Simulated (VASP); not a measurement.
A run of VASP 6.6.1:

INCAR

```
  ALGO = Normal
  EDIFF = 1E-6
  ENCUT = 520
  GGA = PE
  ISIF = 2
  ISMEAR = 0
  ISPIN = 2
  LASPH = True
  LCHARG = False
  LDAU = True
  LDAUJ = 0 0
  LDAUL = 3 -1
  LDAUPRINT = 1
  LDAUTYPE = 2
  LDAUU = 6 0
  LMAXMIX = 6
  LORBIT = 11
  LREAL = False
  LWAVE = False
  MAGMOM = 7 0
  NELM = 100
  PREC = Accurate
  SIGMA = 0.02
```

Contents of KPOINTS:

```
k-points
0
Gamma
  8 8 8
```

File POSCAR:

```
EuS
1.0
    3.6498096200      0.0000000000      0.0000000000
    0.0000000000      3.6498096200      0.0000000000
    0.0000000000      0.0000000000      3.6498096200
Eu S
1 1
Direct
    0.0000000000      0.0000000000      0.0000000000
    0.5000000000      0.5000000000      0.5000000000
```

File KPOINTS_OPT:

```
path GXMGRX,MR
20
line-mode
reciprocal
 0.0000000000  0.0000000000  0.0000000000  G
 0.0000000000  0.5000000000  0.0000000000  X

 0.0000000000  0.5000000000  0.0000000000  X
 0.5000000000  0.5000000000  0.0000000000  M

 0.5000000000  0.5000000000  0.0000000000  M
 0.0000000000  0.0000000000  0.0000000000  G

 0.0000000000  0.0000000000  0.0000000000  G
 0.5000000000  0.5000000000  0.5000000000  R

 0.5000000000  0.5000000000  0.5000000000  R
 0.0000000000  0.5000000000  0.0000000000  X

 0.5000000000  0.5000000000  0.0000000000  M
 0.5000000000  0.5000000000  0.5000000000  R
```

Potentials or basis: VASP PAW PBE potentials, release 64 (Eu, S).

The run is started by

```bash
$ cat potpaw_PBE.64/Eu/POTCAR potpaw_PBE.64/S/POTCAR > POTCAR
$ mpirun -np 1 vasp_std > vasp.out
```

Hardware: 1 thread of AMD EPYC 7R13 Processor (Zen 3), with other jobs on the host.

Question: Estimate the wall time of this run.

Answer: It took 4.4 min on 1 thread of AMD EPYC 7R13 Processor (Zen 3) (shared host), peak memory 0.22 GiB. Counts: scf iterations 79, k points 35.
